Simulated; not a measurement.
# VO2 (Paramontroseite): the cost of one run

Computed with an electronic-structure code (DFT, PBE, plane-wave PAW, default files, scalar-relativistic, unless a step's input says otherwise).

1 further run of the same task is left out (it didn't finish).

### 1 The starting structure

It takes space group Pnma (No. 62, orthorhombic). The conventional cell has a = 9.390 Å, b = 2.930 Å, c = 4.890 Å, α = 90.00°, β = 90.00°, γ = 90.00°. Around V (site symmetry m) lie 6 O at 1.88 to 2.13 Å. O (site symmetry m) has 3 V at 1.88 to 1.95 Å as nearest neighbours. O (site symmetry m) is surrounded by 3 V at 2.02 to 2.13 Å.

Structure file:

```cif
data_structure
_symmetry_space_group_name_H-M 'P 1'
_symmetry_Int_Tables_number 1
_cell_length_a 9.3900
_cell_length_b 2.9300
_cell_length_c 4.8900
_cell_angle_alpha 90.000
_cell_angle_beta 90.000
_cell_angle_gamma 90.000
_cell_volume 134.54
loop_
_atom_site_label
_atom_site_type_symbol
_atom_site_fract_x
_atom_site_fract_y
_atom_site_fract_z
_atom_site_occupancy
V1 V 0.14300 0.25000 0.08800 1
V2 V 0.85700 0.75000 0.91200 1
V3 V 0.35700 0.75000 0.58800 1
V4 V 0.64300 0.25000 0.41200 1
O1 O 0.76500 0.25000 0.10600 1
O2 O 0.23500 0.75000 0.89400 1
O3 O 0.73500 0.75000 0.60600 1
O4 O 0.26500 0.25000 0.39400 1
O5 O 0.98700 0.25000 0.77300 1
O6 O 0.01300 0.75000 0.22700 1
O7 O 0.51300 0.75000 0.27300 1
O8 O 0.48700 0.25000 0.72700 1
```

### 2 Single point at the given positions

input.yaml reads:

```yaml
crystal:
  lattice:
    - [9.39, 0.0, 0.0]
    - [0.0, 2.93, 0.0]
    - [0.0, 0.0, 4.89]
  atoms:
    - { symbol: V, position: [0.143, 0.25, 0.088], spin: 1.0 }
    - { symbol: V, position: [0.857, 0.75, 0.912], spin: 1.0 }
    - { symbol: V, position: [0.357, 0.75, 0.588], spin: 1.0 }
    - { symbol: V, position: [0.643, 0.25, 0.412], spin: 1.0 }
    - { symbol: O, position: [0.765, 0.25, 0.106] }
    - { symbol: O, position: [0.235, 0.75, 0.894] }
    - { symbol: O, position: [0.735, 0.75, 0.606] }
    - { symbol: O, position: [0.265, 0.25, 0.394] }
    - { symbol: O, position: [0.987, 0.25, 0.773] }
    - { symbol: O, position: [0.013, 0.75, 0.227] }
    - { symbol: O, position: [0.513, 0.75, 0.273] }
    - { symbol: O, position: [0.487, 0.25, 0.727] }
magnetization:
  spin_polarized: true
kpoints:
  mp_grid: { grid: [4, 10, 6] }
scf:
  occupations: { method: fermi_dirac, width: 0.02 }
hamiltonian:
  xc: pbe
  pseudopotentials: { kind: paw }
output:
  forces: true
  stress: true
  populations: true
  efg:
    quadrupole_moments_barn: { V: -0.052, O: -0.02558 }
    contact_densities: true
```

On the command line:

```console
> dft run input.yaml --threads 4 --pin off --max-ram 8192MiB --backend cpu --events-out ev --progress --plain --runs-dir out
```

What time and memory should one allow on 4 threads of Arm Neoverse V1, shared host?

About 40 s, with a peak of 1.2 GiB.
